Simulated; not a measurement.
# MgBr3: from a trial structure to a relaxed crystal

Method: DFT PBE, scalar-relativistic, plane waves, PAW. Cutoff 420 eV, Γ-centred k mesh, Gaussian smearing, no spin polarisation in the final step.

The start puts MgBr3 on the ReO3 structure type (Pm-3m, No. 221), with Mg in place of Re, Br in place of O, at a guessed volume.

```
Mg Br
1.0
     5.14171    0.00000    0.00000
     0.00000    5.14171    0.00000
     0.00000    0.00000    5.14171
Mg Br
1 3
Cartesian
  0.0000 0.0000 0.0000
  2.5709 0.0000 0.0000
  0.0000 2.5709 0.0000
  0.0000 0.0000 2.5709
```

Cell and atoms relax at zero pressure; the relaxation can't lower the symmetry of the start.

Formation energies are uncorrected and refer to the elements' standard structures at the same level.

(1) Which crystal results?

(2) What are its volume, energy, density and gap?

## Answers

(1) It keeps Pm-3m (No. 221). The result has the ReO3 structure. Conventional cell: a = 5.284 Å. Mg has 6 Br at 2.64 Å; Br is coordinated by 2 Mg at 2.64 Å.

```
Mg Br
1.0
     5.28403    0.00000    0.00000
     0.00000    5.28403    0.00000
     0.00000    0.00000    5.28403
Mg Br
1 3
Direct
  0.00000 0.00000 0.00000
  0.50000 0.00000 0.00000
  0.00000 0.50000 0.00000
  0.00000 0.00000 0.50000
```

(2) The volume per atom is 36.88 Å³ and the density is 2.97 g/cm³. The energy over the elements is -0.83 eV/atom. The gap on the 10×10×10 mesh is 0 eV (a metal).

The final run used a 10×10×10 mesh on its 4-atom cell and 0.10 eV smearing. The k mesh leaves about 4 meV/atom of noise in metals. A structure relaxed within its symmetry needn't be a true minimum.

Cost: 3 runs of about 0.75 core-minutes in all, on Arm Neoverse V2 (shared hosts).